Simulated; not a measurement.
Computed with an electronic-structure code, DFT PBE, scalar-relativistic, plane waves, PAW. Cutoff 420 eV, Γ-centred meshes of about 0.25 Å⁻¹ or finer for metals and 0.3 Å⁻¹ for insulators (2π included), Gaussian smearing. Collinear spin where magnetic atoms keep a moment.

Relaxed structures of Ti₄As₂Se, with energies over the first row. Coordination counts As or Se atoms around Ti (for each partner element, those within 1.25 times its shortest distance or 1.15 times the sum of covalent radii, where it is the nearest in units of that sum or under 1.3; a slash parts the counts of unlike sites).

| # | form | sites | V (Å³/atom) | coordination | ΔE (meV/atom) | moments |
| --- | --- | --- | --- | --- | --- | --- |
| 1 | I-42d | Ti 16e; As 8d; Se 4a | 16.3 | Ti 6 | 0 | no moments |
| 2 | R-3m | Ti 6c, 6c; As 6c; Se 3a | 18.1 | Ti 3/6 | 208 | no moments |

A further structure, relaxed alike (no moments):

```cif
data_structure
_symmetry_space_group_name_H-M 'P-3m1'
_symmetry_Int_Tables_number 164
_cell_length_a 3.4046
_cell_length_b 3.4046
_cell_length_c 12.3923
_cell_angle_alpha 90.000
_cell_angle_beta 90.000
_cell_angle_gamma 120.000
_cell_volume 124.40
loop_
_atom_site_label
_atom_site_type_symbol
_atom_site_symmetry_multiplicity
_atom_site_Wyckoff_symbol
_atom_site_fract_x
_atom_site_fract_y
_atom_site_fract_z
_atom_site_occupancy
Ti1 Ti 2 d 0.33333 0.66667 0.14136 1
Ti2 Ti 2 d 0.66667 0.33333 0.58725 1
As1 As 2 c 0.00000 0.00000 0.27612 1
Se1 Se 1 a 0.00000 0.00000 0.00000 1
```

Question: Place it among the others.

Answer: It falls between rows 1 and 2, 184 meV/atom above row 1, with space group P-3m1 (No. 164) and 17.8 Å³/atom. Counting As or Se atoms around Ti, this cell has Ti 3/6 and row 1 has Ti 6. Around Ti on its first site lie 3 As at 2.58 Å, 3 Se at 2.63 Å and 7 Ti at 3.36–3.40 Å; Ti on its second site is surrounded by 3 As at 2.59 Å, 3 Ti at 2.92 Å and 7 Ti at 3.36–3.40 Å; As is surrounded by 6 Ti at 2.58–2.59 Å; Se has 6 Ti at 2.63 Å.

For metals, differences of a few meV/atom aren't resolved. Trial moments fell under 0.15 μB along the way in I-42d, P-3m1 and R-3m; another start might hold them. Cells relaxed within their symmetry can be saddle points.

Time and hardware: 6 of the runs behind this (PBE cell relaxation; inputs of 7 to 14 atoms) took 2.8 to 32 min of wall time each (median 6.6 min), on one thread of Intel Xeon at 2.5 GHz (Skylake/Cascade Lake). Launch command: `dft run input.yaml --threads 1 --pin off --max-ram 2560MiB --backend cpu --events-out ev --progress --plain --runs-dir out`. The hosts were shared, so the times are rough. The program was a development build.
